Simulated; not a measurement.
The calculation used DFT PBE, scalar-relativistic, plane waves, PAW. All cells share a 420 eV cutoff and Γ-centred k meshes spaced about 0.3 Å⁻¹ or finer (0.25 for metals, 2π included). No spin polarisation.

All energies are static (0 K, no zero-point motion).

Two relaxed structures of Sc3BP4:

1.

```
Sc B P
1.0
     3.76287    0.00000    0.00000
     1.38851    6.20379    0.00000
     1.28172    2.01694    6.19996
Sc B P
3 1 4
Direct
  0.78048 0.42387 0.79503
  0.23392 0.58404 0.22897
  0.02119 0.98031 0.51717
  0.44561 0.05745 0.89417
  0.39729 0.24365 0.59969
  0.25538 0.22141 0.09424
  0.76222 0.76718 0.93621
  0.63508 0.74198 0.42402
```

2.

```
Sc B P
1.0
    -3.20783    3.20783    3.20783
     3.20783   -3.20783    3.20783
     3.20783    3.20783   -3.20783
Sc B P
3 1 4
Direct
  0.00000 0.50000 0.50000
  0.50000 0.00000 0.50000
  0.50000 0.50000 0.00000
  0.00000 0.00000 0.00000
  0.62887 0.62887 0.62887
  0.00000 0.00000 0.37113
  0.00000 0.37113 0.00000
  0.37113 0.00000 0.00000
```

**Question.** Which is lower in energy, and by how much?

**Answer.** Cell 1 is lower, by 61 meV/atom. Cell 1 has space group P1 (No. 1), 18.1 Å³/atom and no gap on its mesh; cell 2 has Sc and B ordered on caesium chloride sites, space group I-43m (No. 217), 16.5 Å³/atom and no gap. The shortest distance is 1.90 Å (B–P) in cell 1 and 2.06 Å (B–P) in cell 2. The lower one is the more open, so pressure narrows the difference. In cell 1, Sc on its first site has 6 P at 2.64–2.74 Å, 1 B at 2.72 Å and 1 B at 3.03 Å; B has 3 P at 1.90–1.93 Å, 1 Sc at 2.72 Å and 3 Sc at 3.03–3.24 Å; around P on its first site lie 1 B at 1.93 Å and 5 Sc at 2.65–2.74 Å; 5 more sites not described. In cell 2, around Sc lie 4 P at 2.63 Å, 4 P at 3.09 Å, 2 B at 3.21 Å and 4 Sc at 3.21 Å; B is surrounded by 4 P at 2.06 Å and 6 Sc at 3.21 Å; around P lie 1 B at 2.06 Å, 3 Sc at 2.63 Å and 3 Sc at 3.09 Å. Both come from trial cells of a structure search, whose lowest cell (R3m, 18.7 Å³/atom) lies 141 meV/atom below the lower of the two.

The zero gap of I-43m may come from the functional, which often closes small gaps, or the cell may be a true semimetal. Trial moments fell under 0.15 μB along the way in P1 and I-43m; another start might hold them. Cells relaxed within their symmetry can be saddle points. Some candidate types were left out of the draw beforehand, so a known form may be missing.

Wall time of the runs with 8 atoms in the input, where recorded: PBE single point (2 runs), 11 to 85 s each; PBE cell relaxation (3 runs), 44 s to 6.8 min each. They ran on one thread of AMD EPYC 7B13 (Zen 3). Launch command: `dft run input.yaml --threads 1 --pin off --max-ram 2560MiB --backend cpu --events-out ev --progress --plain --runs-dir out`. This isn't a like-for-like benchmark. The hosts were shared, and the program was a development build.
